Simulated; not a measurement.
# GdSn3 (AuCu3 type): zero-pressure volume and bulk modulus with rPW86-PBE + rVV10

One table from this session's results is given with a row withheld; the runs are named, their logs left out.

Computed with an electronic-structure code (DFT rPW86-PBE + rVV10 with U = 6 eV on Gd 4f, scalar-relativistic, plane waves, PAW, unless a step's input says otherwise).

2 further runs of the same task are left out: 1 that didn't finish, 1 set aside as unsound or not needed.

## The starting structure

The structure is cubic, space group Pm-3m (No. 221). Conventional cell: a = 4.670 Å, b = 4.670 Å, c = 4.670 Å, α = 90.00°, β = 90.00°, γ = 90.00°. Around Gd (site symmetry m-3m) lie 12 Sn at 3.30 Å. Around Sn (site symmetry 4/mmm) lie 4 Gd at 3.30 Å and 8 Sn at 3.30 Å.

As a file:

```cif
data_structure
_symmetry_space_group_name_H-M 'P 1'
_symmetry_Int_Tables_number 1
_cell_length_a 4.6700
_cell_length_b 4.6700
_cell_length_c 4.6700
_cell_angle_alpha 90.000
_cell_angle_beta 90.000
_cell_angle_gamma 90.000
_cell_volume 101.85
loop_
_atom_site_label
_atom_site_type_symbol
_atom_site_fract_x
_atom_site_fract_y
_atom_site_fract_z
_atom_site_occupancy
Gd1 Gd 0.00000 0.00000 0.00000 1
Sn1 Sn 0.00000 0.50000 0.50000 1
Sn2 Sn 0.50000 0.50000 0.00000 1
Sn3 Sn 0.50000 0.00000 0.50000 1
```

At PBE+U (U_eff = 6 eV on Gd 4f), an earlier run found 3.05 GPa for this cell of 25.462 Å³/atom (6×6×6 mesh), a metal on this mesh, moments in the atoms' spheres Gd 7.12 μB. The cell is compressed at this level.

Set-up of the first run:

input.yaml reads:

```yaml
crystal:
  lattice:
    - [4.6700005655, 0.0, 0.0]
    - [0.0, 4.6700005655, 0.0]
    - [0.0, 0.0, 4.6700005655]
  atoms:
    - { symbol: Gd, position: [0.0, 0.0, 0.0], spin: 7.84 }
    - { symbol: Sn, position: [0.0, 0.5, 0.5] }
    - { symbol: Sn, position: [0.5, 0.5, 0.0] }
    - { symbol: Sn, position: [0.5, 0.0, 0.5] }
basis:
  ecutwfc: 420
  ecutrho_ratio: 4
kpoints:
  mp_grid: { grid: [6, 6, 6] }
hamiltonian:
  xc: { exchange: rpw86, correlation: pbe }
  dispersion: rvv10
  hubbard: { sites: [{ species: Gd, l: f, u_eff: 6.0 }] }
scf:
  occupations: { method: gaussian, width: 0.05 }
  lower_state_search: "off"
output:
  forces: true
  stress: true
  eigenvalues: true
  populations: true
  hubbard: { sites: [{ species: Gd, l: f }] }
magnetization:
  spin_polarized: true
checkpoint:
  read: start.run
  write: ck
  compress: false
  write_wavefunctions: false
  write_every: 100000
```

start.run holds the state of a PBE+U run on this cell.

Command:

```bash
$ dft run input.yaml --threads 4 --pin off --max-ram 6144MiB --backend cpu --events-out ev --progress --plain --runs-dir out
```

Among the steps run: At the given cell; Stepping to 26.223 Å³/atom; Stepping to 27.337 Å³/atom; Volume × 0.98 of the new zero; Volume × 1.02 of the new zero; Volume × 0.96 of the new zero; Volume × 1.04 of the new zero.

One table of the session follows, with a row left open; its other results are not shown here.

It belongs to the step «Energy and pressure against volume». 

| volume (Å³/atom) | energy (meV/atom) | pressure (GPa) |
| --- | --- | --- |
| 26.244 | 8.01 | 2.40 |
| 26.790 | 2.02 | 1.15 |
| 27.337 | 0.00 | 0.02 |
| 27.884 | ? | ? |
| 28.430 | 6.70 | -1.95 |

**Question.** Estimate the row for volume (Å³/atom) = 27.884.

Worked estimate for «energy (meV/atom)». A straight line through the neighbours (27.337, 0.00) and (28.430, 6.70) gives 0.00 + (6.70 − 0.00) × (27.884 − 27.337) / (28.430 − 27.337) = 3.35; a parabola fitted to 3 rows on both sides gives 1.56.

As computed: energy (meV/atom): 1.67; pressure (GPa): -1.01. In «energy (meV/atom)» the line misses by +1.68 and the parabola by -0.11.

Caveats from the session: Warnings in the runs' records: filled band counts differ across k points.

Cost: 8 of the runs behind this (inputs of 4 atoms) needed 3.3 to 6.5 s of wall time each (median 5.6 s), on 4 threads of Intel Xeon Platinum 8259CL (Skylake/Cascade Lake). Of these: PBE+U single point, 3.3 s. The hosts were shared with other jobs. The program was a development build.
